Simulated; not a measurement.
# HC8Cl: the cost of one run

Computed with an electronic-structure code (DFT PBE+D3(BJ), scalar-relativistic, plane waves, PAW, unless a step's input says otherwise).

15 further runs of the same task are left out: 15 set aside as unsound or not needed.

**1. Starting point**

It takes space group P1 (No. 1, triclinic). The conventional cell has a = 4.931 Å, b = 4.931 Å, c = 18.000 Å, α = 90.00°, β = 90.00°, γ = 120.00°. C (site symmetry 1) is surrounded by 3 C at 1.42 Å. Only part of the 10 independent sites is listed.

As a file:

```cif
data_structure
_symmetry_space_group_name_H-M 'P 1'
_symmetry_Int_Tables_number 1
_cell_length_a 4.9314
_cell_length_b 4.9314
_cell_length_c 18.0000
_cell_angle_alpha 90.000
_cell_angle_beta 90.000
_cell_angle_gamma 120.000
_cell_volume 379.09
loop_
_atom_site_label
_atom_site_type_symbol
_atom_site_fract_x
_atom_site_fract_y
_atom_site_fract_z
_atom_site_occupancy
C1 C 0.16667 0.33333 0.22222 1
C2 C 0.16667 0.83333 0.22222 1
C3 C 0.66667 0.33333 0.22222 1
C4 C 0.66667 0.83333 0.22222 1
C5 C 0.33333 0.16667 0.22222 1
C6 C 0.33333 0.66667 0.22222 1
C7 C 0.83333 0.16667 0.22222 1
C8 C 0.83333 0.66667 0.22222 1
Cl1 Cl 0.02066 0.33333 0.32000 1
H1 H 0.31267 0.33333 0.32000 1
```

This is the geometry of the first run shown, built on a cell relaxed beforehand with the same method.

**2. The scan**

Atoms count from 1 in the order of the input.

HCl lies flat over one site of a rigid substrate while its bond length and height are varied.

The axes are (1) distance Cl9-H10: 8 values from 1.190 to 2.970 Å; (2) height of the HCl axis above the plane of C1: 8 values from 0.80 to 3.60 Å.

Nothing else is relaxed. Points are written as (first, second).

**3. The run at (1.440 Å, 1.76 Å)**

A dipole layer in the vacuum cancels the field that periodic copies would set up if the slab's two faces differ.

File input.yaml:

```yaml
crystal:
  lattice:
    - [4.9314011751, 0.0, 0.0]
    - [-2.4657005876, 4.2707186939, 0.0]
    - [0.0, 0.0, 18.0]
  atoms:
    - { symbol: C, position: [0.1666666667, 0.3333333333, 0.2222222222] }
    - { symbol: C, position: [0.1666666667, 0.8333333333, 0.2222222222] }
    - { symbol: C, position: [0.6666666667, 0.3333333333, 0.2222222222] }
    - { symbol: C, position: [0.6666666667, 0.8333333333, 0.2222222222] }
    - { symbol: C, position: [0.3333333333, 0.1666666667, 0.2222222222] }
    - { symbol: C, position: [0.3333333333, 0.6666666667, 0.2222222222] }
    - { symbol: C, position: [0.8333333333, 0.1666666667, 0.2222222222] }
    - { symbol: C, position: [0.8333333333, 0.6666666667, 0.2222222222] }
    - { symbol: Cl, position: [0.0206635381, 0.3333333333, 0.32] }
    - { symbol: H, position: [0.3126697953, 0.3333333333, 0.32] }
basis:
  ecutwfc: 420
kpoints:
  mp_grid: { grid: [6, 6, 1] }
hamiltonian:
  xc: pbe
  pseudopotentials: { kind: paw, paw: { folder: soft_1 } }
  dispersion: d3bj
scf:
  occupations: { method: gaussian, width: 0.1 }
output:
  forces: true
  eigenvalues: true
efield:
  axis: 3
  dipole_correction: true
  ramp_width: 0.04
```

Launch:

```
$ dft run input.yaml --threads 1 --pin off --max-ram 3072MiB --backend cpu --events-out ev --progress --plain --runs-dir out
```

**Question.** How long does this run take on 1 thread of Arm Neoverse V1, shared host, and how much memory does it need?

About 23 s, with a peak of 0.52 GiB.
